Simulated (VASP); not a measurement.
## Rh (an interface model): single point with PBE

The system is Rh (an interface model).

```xyz
12
Lattice="2.7076 0.0000 0.0000 -1.3538 2.3449 0.0000 0.0000 0.0000 26.5492" Properties=species:S:1:pos:R:3 pbc="T T T"
Rh   -1.3538    2.3449    0.0000
Rh    0.0000    1.5633    2.2184
Rh    1.3538    0.7816    4.4229
Rh    2.7076    0.0000    6.6373
Rh    0.0000    1.5633    8.8517
Rh    1.3538    0.7816   11.0562
Rh    2.7076    0.0000   13.2746
Rh    1.3538    0.7816   15.4929
Rh    0.0000    1.5633   17.6975
Rh    2.7076    0.0000   19.9119
Rh    1.3538    0.7816   22.1262
Rh    0.0000    1.5633   24.3308
```

The cell was built by a generator and needn't be a form met in nature.

| Item | Value |
| --- | --- |
| Program | VASP 6.6.1 |
| Task | single point |
| Functional | PBE |
| Potentials or basis | VASP PAW PBE potentials, release 64 (Rh_pv) |
| Cutoff | 520 eV |
| k mesh | 29 × 29 × 5 |
| Occupations | methfessel-paxton, width 0.1 eV |
| Spin | no spin polarisation |

```yaml
Pressure: 0.1 GPa
Largest_force: 0.004 eV/Å
Band_gap_on_the_k_mesh: none (metal or under the smearing width)
```

Forces on the atoms (eV/Å):
```
Rh   0.000  0.000  0.000
Rh   0.000  0.000 -0.004
Rh   0.000  0.000  0.004
Rh   0.000  0.000  0.000
Rh   0.000  0.000 -0.004
Rh   0.000  0.000  0.004
Rh   0.000  0.000  0.000
Rh   0.000  0.000 -0.004
Rh   0.000  0.000  0.004
Rh   0.000  0.000  0.000
Rh   0.000  0.000 -0.004
Rh   0.000  0.000  0.004
```

Stress tensor (GPa, compression positive):
```
 0.21  0.00  0.00
 0.00  0.21  0.00
 0.00  0.00 -0.14
```

Levels at points of the mesh, in eV from the Fermi level:
| k point | band 86 | band 87 | band 88 | band 89 | band 90 | band 91 |
| --- | --- | --- | --- | --- | --- | --- |
| (0.00, 0.00, 0.00) | -1.01 | -1.01 | -0.99 | -0.99 | -0.94 | -0.94 |

It took 22 min on 4 MPI ranks on Intel(R) Xeon(R) Platinum 8375C CPU @ 2.90GHz (Ice Lake) (shared host), peak memory 2.4 GiB a rank.
